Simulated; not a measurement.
A set of 12 reactions (ligand exchange), with CCSD(T)/CBS values in kJ/mol:

| reaction | ΔE |
| --- | --- |
| `C[O][SnH]([F])[Cl]` + NH₃ → `[NH2][SnH]([F])[Cl]` + CH₃OH | 22.5 |
| `N=C(F)S[SiH2]N` + `OBF` → `N[SiH2]OBF` + `N=C(F)S` | -39.3 |
| `C[SiH](O)[GaH2]` + H–F → `C[SiH](O)F` + `[GaH3]` | -155.0 |
| `S[SiH2][GeH3]` + H₂Te → `[GeH3][TeH]` + `[SiH3]S` | -46.7 |
| `[SiH3]C1=CC1Cl` + `COB(O)O` → `COB(O)O[SiH3]` + `ClC1C=C1` | -51.9 |
| `[SiH3]SC1CO1` + `C=C[SiH2]N` → `C=C[SiH2]N[SiH3]` + `SC1CO1` | 1.1 |
| `C[SiH](O)C(N)=O` + CH₃OH → `CO[SiH](C)O` + `NC=O` | -117.8 |
| `FB[SiH2][SiH3]` + `CC(=O)O` → `CC(=O)OBF` + `[SiH3][SiH3]` | -137.6 |
| `[OH][GeH]([SiH3])[SH]` + `[OH][Mg][O][SiH3]` → `[SiH3][O][Mg][O][SiH3]` + `[OH][GeH2][SH]` | -105.5 |
| `C[Si](F)(F)[GeH3]` + `CCO` → `CCO[Si](C)(F)F` + GeH₄ | -122.2 |
| `N[Si]Cl` + HBr → `N[Si]Br` + HCl | -1.1 |
| `O[AsH2]` + CH₃SH → `CS[AsH2]` + H₂O | -56.5 |

Computed with an electronic-structure code on PBE0-D4/def2-TZVP structures; ΔE is electronic, products minus reactants. CCSD(T)/CBS is the MP2 limit (def2-TZVPP, def2-QZVPP) plus CCSD(T) − MP2 in def2-TZVPP, frozen cores. This one scheme is used for every species. Functionals use def2-TZVPP. B3LYP here is the variant with VWN-RPA as its local correlation; programs differ in this. Elements past krypton have def2 core potentials. For As, Br, Ga, Ge, Mg, Sn, Te outer-core shells are correlated without core-valence functions, which leaves a few kJ/mol of doubt a bond. Scalar relativity is left out up to krypton. One conformer a species, not always the lowest.

(1) Give the mean, mean absolute and largest difference (level minus CCSD(T)/CBS, kJ/mol) for: r2SCAN-D4, PBE0-D4, B3LYP-D4, ωB97X-V, B2PLYP, r2SCAN, B3LYP, HF/def2-TZVPP, SCS-MP2/def2-TZVPP, CCSD/def2-TZVPP, CCSD(T)/def2-TZVPP, HF/def2-QZVPP, MP2/def2-QZVPP, MP2/CBS(def2). (Best estimate.)

The largest T1 diagnostic in the set is 0.016, for `NC=O` (customary mark 0.02).

CCSD(T)/CBS is a level of theory with its own doubt, and the functionals carry their triple-zeta basis error, so these figures describe this set and don't rank the functionals.

Results:

(1) Computed: 
```tsv
level	mean	mean absolute	largest
r2SCAN-D4	2.0	3.4	-8.3
PBE0-D4	6.6	7.8	17.8
B3LYP-D4	0.9	1.9	7.6
ωB97X-V	1.2	3.0	11.8
B2PLYP	-1.8	3.9	-11.7
r2SCAN	1.7	3.4	-9.7
B3LYP	-0.4	3.9	13.1
HF/def2-TZVPP	-14.0	17.4	-34.1
SCS-MP2/def2-TZVPP	-4.1	5.9	-10.9
CCSD/def2-TZVPP	-2.3	4.4	9.2
CCSD(T)/def2-TZVPP	-0.4	2.4	7.0
HF/def2-QZVPP	-15.1	18.9	-37.2
MP2/def2-QZVPP	-2.5	3.2	-7.6
MP2/CBS(def2)	-2.0	3.2	-8.6
```

Wall-clock times of runs on species here (2 to 15 atoms): PBE0-D4/def2-TZVPP single point (47 runs), 0.15 to 13 s each on 2 to 4 threads, plus one NVIDIA H100 GPU for 4 of the runs; wB97X-V/def2-TZVPP single point (47 runs), 0.4 to 21 s each on 2 to 4 threads, plus one NVIDIA H100 GPU for 4 of the runs; MP2/def2-QZVPP single point (34 runs), 3.4 to 52 s each on 2 to 4 threads, plus one NVIDIA H100 GPU for 5 of the runs; PBE0-D4/def2-TZVP vibrational analysis (38 runs), 0.8 s to 6.3 min each on 2 to 4 threads. They ran on various AMD EPYC, Arm Neoverse and Intel Xeon processors (where recorded). Some hosts and some GPUs were shared with other jobs. The program was a development build.
